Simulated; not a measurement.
# Ce and Ti sharing the Ce sites of BaCeO3

Level of theory: PBEsol, no spin polarisation, scalar-relativistic; plane waves to 420 eV (PAW set soft_2), k-mesh 4×4×4.

End member BaCeO3, relaxed:

```cif
data_structure
_symmetry_space_group_name_H-M 'Pm-3m'
_symmetry_Int_Tables_number 221
_cell_length_a 4.4137
_cell_length_b 4.4137
_cell_length_c 4.4137
_cell_angle_alpha 90.000
_cell_angle_beta 90.000
_cell_angle_gamma 90.000
_cell_volume 85.98
loop_
_atom_site_label
_atom_site_type_symbol
_atom_site_symmetry_multiplicity
_atom_site_Wyckoff_symbol
_atom_site_fract_x
_atom_site_fract_y
_atom_site_fract_z
_atom_site_occupancy
Ba1 Ba 1 a 0.00000 0.00000 0.00000 1
Ce1 Ce 1 b 0.50000 0.50000 0.50000 1
O1 O 3 c 0.00000 0.50000 0.50000 1
```

The end members, relaxed in this structure: Ce: 17.20 Å³ an atom, gap 2.35 eV; Ti: 12.51 Å³ an atom, gap 1.82 eV. The 4 Ce sites of a small cell are then shared in one or more ways, and cell and atoms relax.

Problem. Do the two mix?

Solution. 

```csv
sites taken,mixing energy (meV a mixed site),volume (Å³ an atom),volume over the mean of the ends (%),gap (eV),gap over the mean of the ends (eV)
"1 Ce, 3 Ti",13,13.89,1.5,2.16,0.22
"2 Ce, 2 Ti",-7.1,15.08,1.5,2.13,0.05
"3 Ce, 1 Ti",47,15.90,-0.8,2.27,0.06
```

Some mixed cells lie above the end members and some below. As a regular solution, energy = Ω x (1 − x), this gives Ω of -28 to 252 meV a site, by these few small cells. 

One relaxed mixed cell (Ba2CeTiO6):

```
mixed
1.0
    -4.1413    4.4125    4.1258
     4.1410   -4.4125    4.1254
     4.1413    4.4124   -4.1257
Ba Ce Ti O
4 2 2 12
Direct
  0.9859 0.5003 0.4872
  0.4751 0.0003 0.4763
  0.4726 0.5003 0.9738
  0.9847 0.0003 0.9860
  0.4969 0.5023 0.4954
  0.9920 0.4982 0.9961
  0.9703 0.9955 0.4751
  0.4786 0.0050 0.9763
  0.5154 0.2338 0.2496
  0.0148 0.7667 0.2832
  0.0090 0.2330 0.7442
  0.5102 0.7675 0.7775
  0.2281 0.2334 0.4960
  0.7994 0.7678 0.5333
  0.7645 0.2328 0.0331
  0.2616 0.7671 0.9962
  0.7311 0.4862 0.7513
  0.2939 0.0231 0.7781
  0.2641 0.5144 0.2465
  0.7540 0.9774 0.2724
```

Caveats: a small cell repeats its arrangement periodically, so this isn't a truly random crystal; the end members kept the symmetry of the structure while the mixed cells were free to distort, which can lower these; an end member made by putting another element on the site need not exist, and other phases weren't compared; gaps are taken on the k mesh.

Wall-clock times, where recorded: PBEsol single point (2 runs, 20 atoms), 2.9 to 5.2 s each; PBEsol cell relaxation (5 runs, 5 to 20 atoms), 1.3 s to 8 min each. They ran on 8 threads of Arm Neoverse V1. Launch command: `dft run input.yaml --threads 8 --pin off --max-ram 14336MiB --backend cpu --events-out ev --progress --plain --runs-dir out`. Each time covers all that its run computed. The hosts were shared with other jobs. The program was a development build.
